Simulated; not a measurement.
This AlB5As6 structure is the end of a relaxation. The cell was found from a structure generator's guess, not taken from experiment.

The calculation used an electronic-structure code, DFT PBE, scalar-relativistic, plane waves, PAW. Cutoff 420 eV, Γ-centred mesh, Gaussian smearing, no spin polarisation.

```
CELL_PARAMETERS angstrom
3.48679 0.00000 0.00000
-1.74339 3.01965 0.00000
0.00000 0.00000 17.44989
ATOMIC_POSITIONS crystal
Al 0.00000 0.00000 0.50217
B 0.00000 0.00000 0.00063
B 0.33333 0.66667 0.84236
B 0.66667 0.33333 0.68410
B 0.33333 0.66667 0.31682
B 0.66667 0.33333 0.15897
As 0.33333 0.66667 0.96186
As 0.66667 0.33333 0.80361
As 0.00000 0.00000 0.64476
As 0.33333 0.66667 0.43609
As 0.66667 0.33333 0.27851
As 0.00000 0.00000 0.12013
```

Energies over the elements count from the elements' standard structures at the same level, with no fitted energy shifts.

Question: Find its symmetry and describe it.

Answer: P3m1 (No. 156), with Al and B ordered on zinc blende sites. Conventional cell: a = 3.487 Å, c = 17.450 Å. Al has 3 As at 2.32 Å and 1 As at 2.49 Å; B on its first site is surrounded by 4 As at 2.09–2.12 Å; B on its second site is surrounded by 4 As at 2.09–2.12 Å; As on its first site is surrounded by 4 B at 2.09–2.12 Å; 8 more sites not described.

Question: How far does it lie from the elements in energy?

Answer: +0.02 eV/atom. The formation energy is too near zero to say whether this cell lies below the elements.

Question: Is it a metal?

Answer: There is no gap on the 12×12×4 mesh, but valence and conduction bands overlap by only 0.12 eV, so at this level it is a semimetal.

The last run used a 12×12×4 mesh (in the run's order of axes) for its 12-atom cell and Gaussian smearing of 0.10 eV. The zero gap may come from the functional, which often closes small gaps, or the cell may be a true semimetal. The reference form of As is held partly by dispersion forces, which this level lacks. Symmetry constrained the relaxation, so the result can be a saddle point. Another cell of AlB5As6 relaxed alike, in P-4m2, lies 21 meV/atom lower, so this cell isn't the stable form at this level.

Wall times with 12 atoms in the input, where recorded: PBE single point, 14 s; PBE cell relaxation (4 runs), 98 s to 8.2 min each. They ran on one thread of AMD EPYC (Zen 3). Launch command: `dft run input.yaml --threads 1 --pin off --max-ram 2560MiB --backend cpu --events-out ev --progress --plain --runs-dir out`. The times give a sense of scale, and aren't a controlled comparison. The hosts were shared, so the times are rough. The program was a development build.
